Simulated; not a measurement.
GaB3Sb4 as one 8-atom ordering (P-43m) on the zincblende lattice: a relaxation of cell and atoms in a plane-wave code (r2SCAN). It starts from the PBE minimum.

```yaml
crystal:
  lattice:
    - [5.5128724504, 0.0, 0.0]
    - [0.0, 5.5128724504, 0.0]
    - [0.0, 0.0, 5.5128724504]
  atoms:
    - { symbol: B, position: [0.5, 0.0, 0.0] }
    - { symbol: Sb, position: [0.7651916013, 0.2348083987, 0.2348083987] }
    - { symbol: B, position: [0.0, 0.5, 0.0] }
    - { symbol: Sb, position: [0.2348083987, 0.7651916013, 0.2348083987] }
    - { symbol: B, position: [0.0, 0.0, 0.5] }
    - { symbol: Sb, position: [0.2348083987, 0.2348083987, 0.7651916013] }
    - { symbol: Ga, position: [0.5, 0.5, 0.5] }
    - { symbol: Sb, position: [0.7651916013, 0.7651916013, 0.7651916013] }
kpoints:
  mp_grid: { grid: [4, 4, 4] }
hamiltonian:
  xc: r2scan
scf:
  occupations: { method: fermi_dirac, width: 0.02 }
relax:
  f_tol: 0.005
  cell: {}
```

The trajectory has 6 recorded frames, each with positions in Å and forces in eV/Å. Some frames, the last among them, repeat a geometry solved again on a basis re-selected at its cell; pressure is positive in compression.

Step 1: energy 0.0 meV/atom from step 1, largest force component 0.103 eV/Å, pressure -1.51 GPa
```xyz
8
Lattice="5.5129 0.0000 0.0000 0.0000 5.5129 0.0000 0.0000 0.0000 5.5129" Properties=species:S:1:pos:R:3:forces:R:3 pbc="T T T"
B     2.7564    0.0000    0.0000    0.0000    0.0000    0.0000
Sb    4.2184    1.2945    1.2945   -0.1029    0.1029    0.1029
B     0.0000    2.7564    0.0000    0.0000    0.0000    0.0000
Sb    1.2945    4.2184    1.2945    0.1029   -0.1029    0.1029
B     0.0000    0.0000    2.7564    0.0000    0.0000    0.0000
Sb    1.2945    1.2945    4.2184    0.1029    0.1029   -0.1029
Ga    2.7564    2.7564    2.7564    0.0000    0.0000    0.0000
Sb    4.2184    4.2184    4.2184   -0.1029   -0.1029   -0.1029
```

Step 2: energy -0.8 meV/atom from step 1, largest force component 0.169 eV/Å, pressure +0.76 GPa
```xyz
8
Lattice="5.4663 0.0000 0.0000 0.0000 5.4663 0.0000 0.0000 0.0000 5.4663" Properties=species:S:1:pos:R:3:forces:R:3 pbc="T T T"
B     2.7331    0.0000    0.0000    0.0000    0.0000    0.0000
Sb    4.1716    1.2947    1.2947    0.1689   -0.1689   -0.1689
B     0.0000    2.7331    0.0000    0.0000    0.0000    0.0000
Sb    1.2947    4.1716    1.2947   -0.1689    0.1689   -0.1689
B     0.0000    0.0000    2.7331    0.0000    0.0000    0.0000
Sb    1.2947    1.2947    4.1716   -0.1689   -0.1689    0.1689
Ga    2.7331    2.7331    2.7331    0.0000    0.0000    0.0000
Sb    4.1716    4.1716    4.1716    0.1689    0.1689    0.1689
```

Step 3: energy -1.9 meV/atom from step 1, largest force component 0.072 eV/Å, pressure +0.33 GPa
```xyz
8
Lattice="5.4727 0.0000 0.0000 0.0000 5.4727 0.0000 0.0000 0.0000 5.4727" Properties=species:S:1:pos:R:3:forces:R:3 pbc="T T T"
B     2.7364    0.0000    0.0000    0.0000    0.0000    0.0000
Sb    4.1870    1.2858    1.2858   -0.0720    0.0720    0.0720
B     0.0000    2.7364    0.0000    0.0000    0.0000    0.0000
Sb    1.2858    4.1870    1.2858    0.0720   -0.0720    0.0720
B     0.0000    0.0000    2.7364    0.0000    0.0000    0.0000
Sb    1.2858    1.2858    4.1870    0.0720    0.0720   -0.0720
Ga    2.7364    2.7364    2.7364    0.0000    0.0000    0.0000
Sb    4.1870    4.1870    4.1870   -0.0720   -0.0720   -0.0720
```

Step 4: energy -2.1 meV/atom from step 1, largest force component 0.005 eV/Å, pressure 0.00 GPa
```xyz
8
Lattice="5.4803 0.0000 0.0000 0.0000 5.4803 0.0000 0.0000 0.0000 5.4803" Properties=species:S:1:pos:R:3:forces:R:3 pbc="T T T"
B     2.7401    0.0000    0.0000    0.0000    0.0000    0.0000
Sb    4.1893    1.2910    1.2910    0.0052   -0.0052   -0.0052
B     0.0000    2.7401    0.0000    0.0000    0.0000    0.0000
Sb    1.2910    4.1893    1.2910   -0.0052    0.0052   -0.0052
B     0.0000    0.0000    2.7401    0.0000    0.0000    0.0000
Sb    1.2910    1.2910    4.1893   -0.0052   -0.0052    0.0052
Ga    2.7401    2.7401    2.7401    0.0000    0.0000    0.0000
Sb    4.1893    4.1893    4.1893    0.0052    0.0052    0.0052
```

Step 5: energy -2.1 meV/atom from step 1, largest force component 0.000 eV/Å, pressure 0.00 GPa
```xyz
8
Lattice="5.4802 0.0000 0.0000 0.0000 5.4802 0.0000 0.0000 0.0000 5.4802" Properties=species:S:1:pos:R:3:forces:R:3 pbc="T T T"
B     2.7401    0.0000    0.0000    0.0000    0.0000    0.0000
Sb    4.1895    1.2907    1.2907   -0.0002    0.0002    0.0002
B     0.0000    2.7401    0.0000    0.0000    0.0000    0.0000
Sb    1.2907    4.1895    1.2907    0.0002   -0.0002    0.0002
B     0.0000    0.0000    2.7401    0.0000    0.0000    0.0000
Sb    1.2907    1.2907    4.1895    0.0002    0.0002   -0.0002
Ga    2.7401    2.7401    2.7401    0.0000    0.0000    0.0000
Sb    4.1895    4.1895    4.1895   -0.0002   -0.0002   -0.0002
```

Step 6: energy -2.1 meV/atom from step 1, largest force component 0.000 eV/Å, pressure 0.00 GPa
```xyz
8
Lattice="5.4802 0.0000 0.0000 0.0000 5.4802 0.0000 0.0000 0.0000 5.4802" Properties=species:S:1:pos:R:3:forces:R:3 pbc="T T T"
B     2.7401    0.0000    0.0000    0.0000    0.0000    0.0000
Sb    4.1895    1.2907    1.2907   -0.0002    0.0002    0.0002
B     0.0000    2.7401    0.0000    0.0000    0.0000    0.0000
Sb    1.2907    4.1895    1.2907    0.0002   -0.0002    0.0002
B     0.0000    0.0000    2.7401    0.0000    0.0000    0.0000
Sb    1.2907    1.2907    4.1895    0.0002    0.0002   -0.0002
Ga    2.7401    2.7401    2.7401    0.0000    0.0000    0.0000
Sb    4.1895    4.1895    4.1895   -0.0002   -0.0002   -0.0002
```

In 5 steps the volume changed by -1.8 %; between the first SCF and the last, each on a basis chosen for its cell, the energy fell by 2.1 meV an atom. Final cell: it is cubic, P-43m (No. 215); conventional cell a = 5.480 Å, 20.57 Å³ an atom. Around B lie 4 Sb at 2.33 Å; around Sb lie 3 B at 2.33 Å and 1 Ga at 2.51 Å; around Ga lie 4 Sb at 2.51 Å.

Command: `dft run input.yaml --threads 4 --pin off --max-ram 6451MiB --backend cpu --events-out ev --progress --plain --runs-dir out`. It took 21 s on 4 threads of Intel(R) Xeon(R) Platinum 8259CL CPU @ 2.50GHz (Skylake/Cascade Lake), with other jobs on the host, load about 0.2 per core; peak host memory 0.93 GiB.

These are computed values for a spin-unpolarised cell that may be hypothetical; none is a measurement.
